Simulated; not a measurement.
The calculation used an electronic-structure code, DFT PBE, scalar-relativistic, plane waves, PAW, and for the lanthanide a 4f-in-core norm-conserving potential. All cells share a 690 eV cutoff and Γ-centred k meshes spaced about 0.3 Å⁻¹ or finer (0.25 for metals, 2π included). No spin polarisation.

Temperature and zero-point effects are left out.

Two forms of Sm₃Ta were relaxed alike.

A. Space group Pm-3m (No. 221), cubic, a = 4.818 Å. Sm is surrounded by 4 Ta at 3.41 Å and 8 Sm at 3.41 Å; around Ta lie 12 Sm at 3.41 Å.

B. Space group P6_3/mmc (No. 194), hexagonal, a = 6.922 Å, c = 5.463 Å. Sm has 8 Sm at 3.30–3.62 Å and 4 Ta at 3.33–3.46 Å; Ta has 12 Sm at 3.33–3.46 Å.

Task: Which is lower in energy, and by how much?

Result: B is lower, by 43 meV/atom. A has the Cu3Au (L1_2) type, space group Pm-3m (No. 221), 28.0 Å³/atom and no gap on its mesh; B has the Ni3Sn (D0_19) type, space group P6_3/mmc (No. 194), 28.3 Å³/atom and no gap. Even the lower one lies +0.37 eV/atom against the reference forms of the elements (uncorrected), so neither is stable at this level. Both come from trial cells of a structure search, whose lowest cell (P4/mmm, 29.6 Å³/atom) lies 154 meV/atom below the lower of the two.

Spin–orbit coupling, which can matter for Ta, is left out. Cells relaxed within their symmetry can be saddle points. Some structure types and database cells were kept out of the candidates from the start, so a known form may be missing.

The lanthanide is trivalent by construction, without f bands, f moments or other valences.

Timing: 3 of the runs behind this (PBE cell relaxation; inputs of 4 to 16 atoms) took 39 s to 3.2 min of wall time each, on 1 to 4 threads of Intel Xeon 6975P-C (Granite Rapids). Launch command of the longest: `dft run input.yaml --threads 1 --pin off --max-ram 2816MiB --backend cpu --events-out ev --progress --plain --runs-dir out`. The hosts were shared, and the program was a development build.
